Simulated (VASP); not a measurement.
# Settings for NaCl: energy along a vibration (SMASS = -2)

NaCl, atoms displaced along the mode, 2 atoms in the cell. PBEsol, energy along a line of displacements; PAW potentials Cl, Na_pv (PBE set). VASP 6.6.1.

Wanted: harmonic frequency within 1 %.

Mode: optical mode at Gamma along [111].

POSCAR of the starting run:
```
NaCl
1.0
    0.0000000000      2.7940632177      2.7940632177
    2.7940632177      0.0000000000      2.7940632177
    2.7940632177      2.7940632177      0.0000000000
Cl Na
1 1
Direct
    0.4967484588      0.4967484588      0.4967484588
    0.0050138448      0.0050138448      0.0050138448

    0.0045425058   0.0045425058   0.0045425058
   -0.0070044996  -0.0070044996  -0.0070044996
```

The series start from k mesh: 5 × 5 × 5; Cutoff (eV): 340; Step along the mode (Å): 0.02; Electronic threshold (eV): 1e-7; Precision and projection: Accurate, reciprocal space. Each series keeps the choices made before it, and each single choice may use up half of a tolerance.

## k mesh

| k mesh | Harmonic frequency (THz) | Time (s) |
|---|---|---|
| 2 × 2 × 2 | 4.859 | 6.9 |
| 3 × 3 × 3 | 5.073 | 7.8 |
| 4 × 4 × 4 | 5.082 | 12 |
| 5 × 5 × 5 | 5.085 | 15 |
| 6 × 6 × 6 | 5.085 | 24 |
| 7 × 7 × 7 (reference) | 5.085 | 33 |

Chosen: 3 × 3 × 3, the loosest value from which every tighter one stays within half of the tolerance.

## Cutoff (eV)

| Cutoff (eV) | Harmonic frequency (THz) | Time (s) |
|---|---|---|
| 190 | 4.901 | 6.1 |
| 230 | 5.208 | 7.1 |
| 260 | 5.033 | 7.8 |
| 300 | 5.065 | 8.1 |
| 340 | 5.073 | 7.8 |
| 390 (reference) | 5.118 | 11 |

Chosen: 390; the next looser run is off by more than half of the tolerance, so convergence isn't shown beyond this value.

## Electronic threshold (eV)

| Electronic threshold (eV) | Harmonic frequency (THz) |
|---|---|
| 0.001 | 5.109 |
| 0.0001 | 5.108 |
| 1e-5 | 5.11 |
| 1e-6 | 5.11 |
| 1e-7 | 5.11 |
| 1e-8 (reference) | 5.11 |

Chosen: 0.001.

## Precision and projection

| Precision and projection | Harmonic frequency (THz) | Time (s) |
|---|---|---|
| Accurate, reciprocal space | 5.109 | 15 |
| Normal, reciprocal space | 5.111 | 6.9 |
| Normal, Auto | 5.111 | 7.2 |

Chosen: Normal, reciprocal space, the fastest of those that stay within half of the tolerance.

Also changed on the way: Step along the mode (Å): 0.08.

## All choices together

| Input | Harmonic frequency (THz) |
|---|---|
| defaults on a coarse mesh (naive) | 5.117 |
| chosen settings | 5.111 |
| reference settings throughout | 5.141 |

The chosen settings stay within the tolerance of the reference run, but the reference itself isn't shown to be converged in: Cutoff (eV).

## The input

INCAR:
```
SYSTEM = NaCl
GGA = PS
PREC = Normal
ENCUT = 390
EDIFF = 0.001
ALGO = Normal
LREAL = .FALSE.
LASPH = .TRUE.
ISMEAR = 0
SIGMA = 0.03
ISYM = 0
LWAVE = .FALSE.
LCHARG = .FALSE.
IBRION = 0
SMASS = -2
POTIM = 1
NSW = 9
NELMIN = 4
KPAR = 2
```

KPOINTS:
```
Automatic mesh
0
Gamma
  3 3 3
  0 0 0
```

POSCAR:
```
NaCl
1.0
    0.0000000000      2.7940632177      2.7940632177
    2.7940632177      0.0000000000      2.7940632177
    2.7940632177      2.7940632177      0.0000000000
Cl Na
1 1
Direct
    0.4869938354      0.4869938354      0.4869938354
    0.0200553790      0.0200553790      0.0200553790

    0.0181700231   0.0181700231   0.0181700231
   -0.0280179984  -0.0280179984  -0.0280179984
```

Commands:
```
cat potpaw_PBE.64/Cl/POTCAR potpaw_PBE.64/Na_pv/POTCAR > POTCAR
mpirun -np 2 vasp_std > vasp.out
```

The naive input happens to agree within the tolerance here, in 3.5 s.

Limits: NELMIN = 4 forces that many electronic steps, so a loose EDIFF looks better here than it is.

The chosen input took VASP 6.6.1 6.9 s on 2 cores (Intel Xeon Platinum 8488C (Sapphire Rapids)), a shared host.

## An input that fails: electronic threshold far too loose

It runs to its end, but against the unchanged starting input it is off by 24 % in the harmonic frequency.

Changes against the starting input:
```
- EDIFF = 1e-07
- NELMIN = 4
+ EDIFF = 0.1
```
